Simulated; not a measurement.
BAs built on the h-MgO prototype (it has left that coordination) was relaxed with r2SCAN, strained in 2 ways (changes of length per length), its atoms relaxed again with r2SCAN, and run with HSE06. Values at 0 K without nuclear motion; spin polarisation is off, and the phase may be a hypothetical one.

Xy shear, engineering strain (angle) +3.6 %. Input:
```yaml
crystal:
  lattice:
    - [3.3658576581, 0.0605854378, 0.0]
    - [-1.6304603008, 2.8846255185, 0.0]
    - [0.0, 0.0, 8.744594272]
  atoms:
    - { symbol: B, position: [0.3494827748, 0.6685046734, 0.25] }
    - { symbol: B, position: [0.6505172252, 0.3314953266, 0.75] }
    - { symbol: As, position: [0.6880238575, 0.3348875923, 0.25] }
    - { symbol: As, position: [0.3119761425, 0.6651124077, 0.75] }
kpoints:
  mp_grid: { grid: [6, 6, 2] }
  band_path:
    path:
      - [0.0, 0.0, 0.0]
      - [0.5, 0.0, 0.0]
      - [0.3333333333, 0.3333333333, 0.0]
      - [0.0, 0.0, 0.5]
      - [0.5, 0.0, 0.5]
      - [0.3333333333, 0.3333333333, 0.5]
      - [0.3666666667, 0.2666666667, 0.0]
      - [0.338542, 0.390625, 0.0]
      - [0.335938, 0.351562, 0.423177]
    npoints: 1
hamiltonian:
  xc: hse06
scf:
  occupations: { method: fixed }
  n_extra_bands: 5
output:
  forces: true
  stress: true
  eigenvalues: true
  write_density: true
  write_potential: true
  elf: true
  volumetric_format: npy
```

Main results, then levels in eV from the Fermi energy at the points of the path (names of the unstrained zone, bands numbered from 0):
```
Crystal: 4 atoms, lattice volume = 85.767 Å³
Basis set: ecut = 420 eV, 1701 PW (Γ)
Symmetry: 4 space group operations
Space group: P21/m (ITA 11)
k-points: 40 of 72
Free energy (F): -10025.165168 eV
Fermi energy:    4.769942 eV
--- Forces (eV/Å), atoms counted from 1 ---
  atom   1  B       0.01612      0.00026      0.00000
  atom   2  B     -0.01612    -0.00026      0.00000
  atom   3  As    -0.01127    -0.00019      0.00000
  atom   4  As      0.01127      0.00019      0.00000
--- Stress (GPa, compression-positive) ---
       -0.369067      -3.948073       0.000000
       -3.948073      -0.226089       0.000000
        0.000000       0.000000       0.364300
  P = ⅓ Tr σ = -0.0770 GPa (-0.770 kbar)
```
```tsv
point	band_14	band_15	band_16	band_17	band_18	band_19	band_20
Γ	-2.075	-2.039	-1.693	-1.658	3.792	4.629	4.828
M	-3.881	-3.834	-1.774	-0.837	1.334	2.540	3.593
K	-6.819	-6.731	-0.198	-0.121	1.359	1.447	6.017
A	-2.057	-2.057	-1.675	-1.675	4.695	4.695	5.618
L	-3.858	-3.858	-1.327	-1.327	1.823	1.823	3.686
H	-6.775	-6.775	0.000	0.000	1.152	1.152	6.797
(0.367,0.267,0)	-6.531	-6.445	-0.715	-0.052	1.209	1.901	6.271
(0.339,0.391,0)	-6.644	-6.560	-0.616	0.122	1.166	1.867	6.163
(0.336,0.352,0.423)	-6.777	-6.756	-0.039	0.030	1.142	1.207	6.580
```

With HSE06 the valence top lies at k = (0.339, 0.391, 0) and the conduction bottom at k = (0.336, 0.352, 0.423), 1.02 eV higher; the smallest vertical gap, at k = (0.339, 0.391, 0), is 1.04 eV. The mean stress is close to zero (-0.1 GPa). The stress of a hybrid is loosely converged here.

Uniaxial -1.68 % along z, other directions held. These blocks change:
```yaml
crystal:
  lattice:
    - [3.3658576581, 0.0, 0.0]
    - [-1.682928829, 2.9149182375, 0.0]
    - [0.0, 0.0, 8.5976850882]
  atoms:
    - { symbol: B, position: [0.3333333333, 0.6666666667, 0.25] }
    - { symbol: B, position: [0.6666666667, 0.3333333333, 0.75] }
    - { symbol: As, position: [0.6666666667, 0.3333333333, 0.25] }
    - { symbol: As, position: [0.3333333333, 0.6666666667, 0.75] }
kpoints:
  mp_grid: { grid: [6, 6, 2] }
  band_path:
    path:
      - [0.0, 0.0, 0.0]
      - [0.5, 0.0, 0.0]
      - [0.3333333333, 0.3333333333, 0.0]
      - [0.0, 0.0, 0.5]
      - [0.5, 0.0, 0.5]
      - [0.3333333333, 0.3333333333, 0.5]
      - [0.3666666667, 0.2666666667, 0.0]
      - [0.303385, 0.303385, 0.0]
    npoints: 1
output:
  forces: true
  stress: true
  eigenvalues: true
```

```
Crystal: 4 atoms, lattice volume = 84.354 Å³
Basis set: ecut = 420 eV, 1685 PW (Γ)
Symmetry: 24 space group operations
Space group: P63/mmc (ITA 194)
k-points: 14 of 72
Free energy (F): -10025.199036 eV
Fermi energy:    4.940583 eV
--- Forces (eV/Å), atoms counted from 1 ---
  atom   1  B       0.00000      0.00000      0.00000
  atom   2  B       0.00000      0.00000      0.00000
  atom   3  As      0.00000      0.00000      0.00000
  atom   4  As      0.00000      0.00000      0.00000
--- Stress (GPa, compression-positive) ---
       -0.392690       0.000000       0.000000
        0.000000      -0.392690       0.000000
        0.000000       0.000000       0.539344
  P = ⅓ Tr σ = -0.0820 GPa (-0.820 kbar)
```
```tsv
point	band_14	band_15	band_16	band_17	band_18	band_19	band_20
Γ	-1.895	-1.895	-1.852	-1.852	3.834	4.802	5.065
M	-4.173	-4.116	-1.718	-0.615	1.316	2.646	3.132
K	-6.832	-6.729	-0.196	-0.196	1.435	1.435	5.947
A	-1.874	-1.874	-1.874	-1.874	4.885	4.885	5.686
L	-4.145	-4.145	-1.203	-1.203	1.869	1.869	3.241
H	-6.781	-6.781	0.000	0.000	1.130	1.130	6.786
(0.367,0.267,0)	-6.607	-6.507	-0.693	0.043	1.169	1.907	6.143
(0.303,0.303,0)	-6.681	-6.580	-0.739	0.062	1.195	1.953	6.084
```

HSE06 gives an indirect gap of 1.07 eV, from Γ–K (0.91 of the way from Γ) to H; the least direct gap is 1.13 eV at k = (0.367, 0.267, 0). The mean stress is close to zero (-0.1 GPa). (The program warns that its thresholds are loose for a hybrid's stress.)

Spin-orbit coupling is left out.

The meshes of the hybrids are coarse, so their gaps aren't converged to the digits shown.

Cost: of two timed runs behind this (HSE06 single point; inputs of 4 atoms), the shorter took 41 s of wall time and the longer 60 s, on 4 threads of Arm Neoverse V1. Launch command: `dft run input.yaml --threads 4 --pin off --max-ram 3686MiB --backend cpu --events-out ev --progress --plain --runs-dir out`. The hosts were shared, and the program was a development build.
